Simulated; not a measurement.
Set up this calculation, as the native input.

```yaml
Task: single point
Functional: PBE
Potentials_or_basis: built-in PAW
Cutoff: "420 eV (not typed: the program's choice for these potentials)"
k_mesh: 7 × 7 × 7
Occupations: fermi-dirac, width 0.05 eV
Spin: no spin polarisation
```

The system is GeSe.

```
Ge Se
1.0
     0.00000    3.17383    3.17383
     3.17383    0.00000    3.17383
     3.17383    3.17383    0.00000
Ge Se
1 1
Direct
  0.00000 0.00000 0.00000
  0.75000 0.75000 0.75000
```

The cell was built by a generator and needn't be a form met in nature.

One way to write it, as run:

input.yaml

```yaml
crystal:
  lattice:
    - [0.0, 3.17383, 3.17383]
    - [3.17383, 0.0, 3.17383]
    - [3.17383, 3.17383, 0.0]
  atoms:
    - { symbol: Ge, position: [0.0, 0.0, 0.0] }
    - { symbol: Se, position: [0.75, 0.75, 0.75] }
hamiltonian:
  xc: pbe
  pseudopotentials: { kind: paw }
kpoints:
  mp_grid: { grid: [7, 7, 7] }
scf:
  occupations: { method: fermi_dirac, width: 0.05 }
output:
  forces: true
  stress: true
  eigenvalues: true
```

Potentials or basis: built-in PAW.

Command:

```bash
$ dft run input.yaml --threads 2 --pin off --max-ram 5632MiB --backend cpu --events-out ev --progress --plain --runs-dir out
```

Results of the run:

```json
{
 "Pressure": "0.0 GPa",
 "Band gap on the k mesh": "0.23 eV, indirect (least direct gap 0.88 eV)"
}
```

Caveat: odd divisions of the mesh miss points on the zone boundary, where band edges often lie, so the gap on the mesh can be too wide.

It took 2.5 s on 2 threads of Intel(R) Xeon(R) Processor @ 2.50GHz (Skylake/Cascade Lake) (shared host), peak memory 0.36 GiB.
